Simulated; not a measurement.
Theory: DFT PBE, scalar-relativistic, plane waves, PAW. Settings: cutoff 420 eV, Γ-centred meshes spaced at most about 0.3 Å⁻¹ (2π included), Gaussian smearing. No spin polarisation in the final relaxations.

Temperature and zero-point effects are left out.

Compare these two cells of MgZn2O3, each relaxed at this level.

A.

```
CELL_PARAMETERS angstrom
-1.63758 1.63758 6.86306
1.63758 -1.63758 6.86306
1.63758 1.63758 -6.86306
ATOMIC_POSITIONS crystal
Mg 0.50000 0.50000 0.00000
Zn 0.83387 0.83387 0.00000
Zn 0.16613 0.16613 0.00000
O 0.41819 0.91819 0.50000
O 0.08181 0.58181 0.50000
O 0.75000 0.25000 0.50000
```

B.

```
CELL_PARAMETERS angstrom
3.29058 0.00000 0.00000
-1.64529 2.84972 0.00000
0.00000 0.00000 15.71594
ATOMIC_POSITIONS crystal
Mg 0.33333 0.66667 0.33176
Mg 0.66667 0.33333 0.83176
Zn 0.33333 0.66667 0.00000
Zn 0.33333 0.66667 0.66773
Zn 0.66667 0.33333 0.16773
Zn 0.66667 0.33333 0.50000
O 0.33333 0.66667 0.12799
O 0.33333 0.66667 0.45930
O 0.33333 0.66667 0.79532
O 0.66667 0.33333 0.29532
O 0.66667 0.33333 0.62799
O 0.66667 0.33333 0.95930
```

Question: Which is lower in energy, and by how much?

Answer: B is lower, by 11 meV/atom. A has Mg and Zn ordered on zinc blende sites, space group I-4m2 (No. 119), 12.3 Å³/atom and a gap of 1.41 eV on its mesh; B has Mg and Zn ordered on wurtzite sites, space group P6_3mc (No. 186), 12.3 Å³/atom and a gap of 1.34 eV. In A, around Mg lie 4 O at 1.99 Å; Zn has 4 O at 2.00–2.01 Å; around O on a site of symmetry 2mm lie 2 Mg at 1.99 Å and 2 Zn at 2.01 Å; 1 more site not described. In B, around Mg lie 4 O at 1.98–2.00 Å; Zn on its first site is surrounded by 4 O at 2.00–2.01 Å; around O on its first site lie 4 Zn at 2.00–2.01 Å; 3 more sites not described. Both come from invented guesses.

Kohn–Sham gaps at this level usually fall short of measured ones. With atoms moved at random, P6_3mc came back. Other cells relaxed within their symmetry can be saddle points.

Cost: of two of the runs behind this (PBE cell relaxation; inputs of 6 to 12 atoms), the shorter needed 4.6 min of wall time and the longer 8.3 min, on one thread of Intel Xeon at 2.5 GHz (Skylake/Cascade Lake). Launch command: `dft run input.yaml --threads 1 --pin off --max-ram 2560MiB --backend cpu --events-out ev --progress --plain --runs-dir out`. The hosts were shared, and the program was a development build.
